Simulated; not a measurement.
# NaWSe3: competing structures

All numbers below come from an electronic-structure code, DFT PBE, scalar-relativistic, plane waves, PAW. All cells share a 420 eV cutoff and Γ-centred k meshes spaced at most about 0.3 Å⁻¹ (about 0.25 or finer for metals, 2π included). Spin is collinear in cells that carry moments; the others ran without spin or lost their moments.

Energies over the elements count from the elements' standard structures at the same level, with no fitted energy shifts.

All energies are static (0 K, no zero-point motion). The comparison covers the computed candidates alone. Spin–orbit coupling, which can matter for W, is left out. In P4mm, Pm-3m at 25.1 Å³/atom, Cmmm, Pm-3m at 22.8 Å³/atom an odd number of electrons in the primitive cell allows no gap without spin; a larger cell or a magnetic state could open one. A magnetic state wasn't ruled out in cells without spin, among them P4mm, Pm-3m at 25.1 Å³/atom, Cmmm, Pm-3m at 22.8 Å³/atom. The reference form of Se is held partly by dispersion forces, which this level lacks. Another magnetic order may lie lower.

Invented guesses were relaxed alike, and ends that match in structure, energy and magnetic state were merged. ΔE counts from the first row. Coordination counts Se atoms around Na and W (those within 1.25 times the shortest such distance or 1.15 times the sum of covalent radii; a plus sign parts nearer from farther groups; the shortest distance is added where it is long for a bond). The ends were matched against large subsets of the Crystallography Open Database and the Materials Project, so a missing match doesn't prove that a structure is unreported.

| # | reached from | type and space group | atoms | Å³/atom | coordination | ΔE (meV/atom) | gap on mesh (eV) | moments | in databases |
| --- | --- | --- | --- | --- | --- | --- | --- | --- | --- |
| 1 | LaWN3 type (P4mm) | P4mm (No. 99) | 5 | 27.9 | Na 4+4, W 5 | 0 | 0.00 | none | no match |
| 2 | YbBRh3 type (Pm-3m) | cubic perovskite, Pm-3m (No. 221) | 5 | 25.1 | Na 12 from 3.5 Å, W 6 | 42 | 0.00 | none | no match |
| 3 | random cell | Cmmm (No. 65) | 5 | 21.3 | Na 2+4, W 4+4 | 137 | 0.00 | none | no match |
| 4 | random cell | P4/mmm (No. 123) | 5 | 27.8 | Na 8 from 3.6 Å, W 2 | 1056 | 0.00 | parallel, 1.2 μB | no match |
| 5 | NdAlO3 type (Pm-3m) | cubic perovskite, Pm-3m (No. 221) | 5 | 24.7 | Na 6, W 12 from 3.5 Å | 1705 | 0.00 | opposed, unequal moments (W +3.4, Se -0.5 μB) | no match |
| 6 | BaCeO3 type (Pm-3m) | cubic perovskite, Pm-3m (No. 221) | 5 | 22.8 | Na 6, W 12 from 3.4 Å | 1898 | 0.00 | none | no match |

The lowest: Space group P4mm (No. 99), tetragonal, a = 4.748 Å, c = 6.198 Å. Na is surrounded by 4 Se at 3.19 Å and 4 Se at 3.49 Å; around W lie 1 Se at 2.31 Å and 4 Se at 2.50 Å; Se on a site of symmetry 2mm has 2 W at 2.50 Å and 2 Na at 3.19 Å; around Se on a site of symmetry 4mm lie 1 W at 2.31 Å and 4 Na at 3.49 Å. Its energy over the elements is −0.23 eV/atom. Whether it is stable depends on the other phases of the system, which aren't compared here. An observed structure of this formula, if there is one, may be missing.

```cif
data_structure
_symmetry_space_group_name_H-M 'P 1'
_symmetry_Int_Tables_number 1
_cell_length_a 4.7481
_cell_length_b 4.7481
_cell_length_c 6.1982
_cell_angle_alpha 90.000
_cell_angle_beta 90.000
_cell_angle_gamma 90.000
_cell_volume 139.73
loop_
_atom_site_label
_atom_site_type_symbol
_atom_site_fract_x
_atom_site_fract_y
_atom_site_fract_z
_atom_site_occupancy
Na1 Na 0.50000 0.50000 0.34628 1
W1 W 0.00000 0.00000 0.81854 1
Se1 Se 0.00000 0.50000 0.68991 1
Se2 Se 0.50000 0.00000 0.68991 1
Se3 Se 0.00000 0.00000 0.19164 1
```

The second: Space group Pm-3m (No. 221), cubic, a = 5.005 Å. Around Na lie 12 Se at 3.54 Å; W is surrounded by 6 Se at 2.50 Å; around Se lie 2 W at 2.50 Å, 4 Na at 3.54 Å and 8 Se at 3.54 Å. Counting Se atoms around Na and W, the first has Na 4+4, W 5 and the second has Na 12 from 3.5 Å, W 6. Cells relaxed within their symmetry can be saddle points.

Space group Pm-3m (No. 221). a = 5.005 Å, b = 5.005 Å, c = 5.005 Å, α = 90.00°, β = 90.00°, γ = 90.00°
| atom | site | symmetry | x | y | z |
| --- | --- | --- | --- | --- | --- |
| Na | 1a | m-3m | 0.0000 | 0.0000 | 0.0000 |
| W | 1b | m-3m | 0.5000 | 0.5000 | 0.5000 |
| Se | 3c | 4/mm.m | 0.0000 | 0.5000 | 0.5000 |

Some structure types and database cells were kept out of the candidates from the start, so a known form may be missing.
